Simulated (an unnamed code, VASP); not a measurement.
**Two plane-wave programs on HfB12**

Contents of POSCAR:

```
HfB12
1.0
    0.0000000000      3.6850755331      3.6850755331
    3.6850755331      0.0000000000      3.6850755331
    3.6850755331      3.6850755331      0.0000000000
Hf B
1 12
Direct
    0.0000000000      0.0000000000      0.0000000000
    0.5000000000      0.8394694820      0.5000000000
    0.8394694820      0.5000000000      0.5000000000
    0.5000000000      0.8394694820      0.1605305180
    0.1605305180      0.5000000000      0.8394694820
    0.8394694820      0.5000000000      0.1605305180
    0.5000000000      0.5000000000      0.8394694820
    0.1605305180      0.8394694820      0.5000000000
    0.5000000000      0.1605305180      0.8394694820
    0.5000000000      0.5000000000      0.1605305180
    0.8394694820      0.1605305180      0.5000000000
    0.1605305180      0.5000000000      0.5000000000
    0.5000000000      0.1605305180      0.5000000000
```

File INCAR.step1:

```
SYSTEM = HfB12
PREC = Accurate ; ENCUT = 520
ISMEAR = -1 ; SIGMA = 0.05
LREAL = .False. ; LASPH = .True.
NELM = 80 ; NBANDS = 35
GGA = PE ; ALGO = Normal
EDIFF = 1E-4 ; LWAVE = .True.
LCHARG = .False.
```

File INCAR.step2:

```
SYSTEM = HfB12
PREC = Accurate ; ENCUT = 520
EDIFF = 1E-8 ; ISMEAR = -1
SIGMA = 0.05 ; LREAL = .False.
LASPH = .True. ; NELM = 80
ALGO = Normal ; ISIF = 2
LWAVE = .False. ; LCHARG = .False.
METAGGA = R2SCAN ; LMIXTAU = .True.
LEFG = .True. ; NBANDS = 35
ISTART = 1
```

Contents of KPOINTS:

```
Automatic mesh
0
Gamma
  8 8 8
  0 0 0
```

Input for the unnamed code:

```yaml
crystal:
  lattice:
    - [0.0, 3.6850755331, 3.6850755331]
    - [3.6850755331, 0.0, 3.6850755331]
    - [3.6850755331, 3.6850755331, 0.0]
  atoms:
    - { symbol: Hf, position: [0.0, 0.0, 0.0] }
    - { symbol: B, position: [0.5, 0.839469482, 0.5] }
    - { symbol: B, position: [0.839469482, 0.5, 0.5] }
    - { symbol: B, position: [0.5, 0.839469482, 0.160530518] }
    - { symbol: B, position: [0.160530518, 0.5, 0.839469482] }
    - { symbol: B, position: [0.839469482, 0.5, 0.160530518] }
    - { symbol: B, position: [0.5, 0.5, 0.839469482] }
    - { symbol: B, position: [0.160530518, 0.839469482, 0.5] }
    - { symbol: B, position: [0.5, 0.160530518, 0.839469482] }
    - { symbol: B, position: [0.5, 0.5, 0.160530518] }
    - { symbol: B, position: [0.839469482, 0.160530518, 0.5] }
    - { symbol: B, position: [0.160530518, 0.5, 0.5] }
    - { symbol: B, position: [0.5, 0.160530518, 0.5] }
kpoints:
  mp_grid: { grid: [8, 8, 8] }
scf:
  occupations: { method: fermi_dirac, width: 0.05 }
hamiltonian:
  xc: r2scan
  pseudopotentials: { kind: paw }
output:
  forces: true
  stress: true
  populations: true
  efg:
    quadrupole_moments_barn: { Hf: 3.365, B: 0.04059 }
    contact_densities: true
  write_density: true
  write_potential: true
  elf: true
  volumetric_format: npy
```

Alike in both runs: task electric field gradients; functional r2SCAN; k mesh 8 × 8 × 8; occupations fermi-dirac, width 0.05 eV; no spin polarisation.

|  | VASP | unnamed code |
| --- | --- | --- |
| version | VASP 6.6.1 | unnamed code |
| potentials or method | VASP PAW PBE potentials, release 64 (Hf_pv, B) | plane-wave PAW, scalar-relativistic |
| plane-wave cutoff (eV) | 520 | 500 |
| valence electrons in the cell | 46 | 62 |

The unnamed code gave:

```
pressure (GPa)                                                 : 0.2
rms of the force components (eV/Å)                             : 0.006
Vzz of the field gradient on the site that differs most (V/Å²) : 11.4
```

Which values does VASP return?

Pressure (GPa): -0.1; rms of the force components (eV/Å): 0.011; Vzz of the field gradient on the site that differs most (V/Å²): 13.4.

Atom by atom the forces differ by 0.005 eV/Å (rms over components). With one functional, cell and mesh, what is left measures potentials, basis and numerics. The two sets of potentials don't hold the same shells in valence. The unnamed code warned: «gradients_without_spin_orbit».

Caveats: the PAW data sets were made with another functional, which shifts forces and pressure a little (VASP). The runs have no spin-orbit coupling, so splittings on Hf are missing.

Run times:

|  | unnamed code | VASP |
| --- | --- | --- |
| wall time | 24 s | not given |
| run on | 1 thread | 1 core |
| processor | Arm Neoverse V1 | Intel Xeon Platinum 8375C (Ice Lake) |
| launch command | `dft run input.yaml --threads 1 --pin off --max-ram 2560MiB --backend cpu --events-out ev --progress --plain --runs-dir out` | `mpirun -np 1 vasp_std > vasp.out` |

Each run was timed once on a host shared with other jobs, which can slow it. A time includes anything else that the run computed. The unnamed code was a development build.
